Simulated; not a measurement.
## In started on a Cd site and a Te vacancy, 5.38 Å apart on the ideal sites in zincblende CdTe, 63 atoms, charge +1

All numbers come from an electronic-structure code (PAW, plane waves, no spin–orbit coupling) at the single k point (¼, ¼, ¼) without its symmetry partners. The atoms were relaxed with PBEsol in a fixed cell; other functionals are single points on those atoms unless said otherwise. The valence top and gap of the host come from its small cell on a dense mesh, with the band extrema sought between the mesh points, lined up by the mean potential, PBEsol gap 0.65 eV, r²SCAN gap 1.27 eV. The charge correction uses an assumed dielectric constant of 10.2.

Cell: a = 12.979 Å, b = 12.979 Å, c = 12.979 Å, α = 90.00°, β = 90.00°, γ = 90.00°.

Nearest atoms after relaxation, from the placed atom (for vacancies from the middle of the vacant sites): Te at 2.81 Å, Te at 2.82 Å, Te at 2.83 Å, Te at 2.84 Å.

Chemical potentials μ are those of reference phases of the elements at zero temperature by the same functional (the usual solids, diamond for C, grey Sn, and the molecules H2, N2, O2, F2, Cl2, Br2 and S8).

```tsv
functional	E(defect) − E(host) − Σ nμ + q·E_VBM (eV)	monopole (eV)	alignment (eV)	formation energy at E_F = VBM (eV)	moment (μB)	wall time, shared host
PBEsol	2.33	0.15	-0.15	2.33	0 (no spin)	27 s on NVIDIA H100 (relaxation)
r²SCAN	2.21	0.15	-0.14	2.22	0 (no spin)	15 s on NVIDIA H100
```

Q: How does the monopole term follow by hand for this cubic cell?

A: q²·α·e²/(4πε₀)/(2εL) with the Madelung constant α = 2.837 and e²/4πε₀ = 14.40 eV·Å: 1 × 2.837 × 14.40 / (2 × 10.2 × 12.979) = 0.15 eV.

r²SCAN one-electron levels near the gap (the ten most localised at most), from the host's valence top, not corrected for the charge's images:

```tsv
level (eV)	spin	filling	atoms sharing it	element of the atom with most weight
-0.25	both	2.00	37.5	spread
-0.24	both	2.00	40.1	spread
```

All elements are taken at their own reference at once; growth conditions shift these energies, within the limits that competing phases set.

One k point and a cell of this size can leave errors of several tenths of an eV in such numbers.
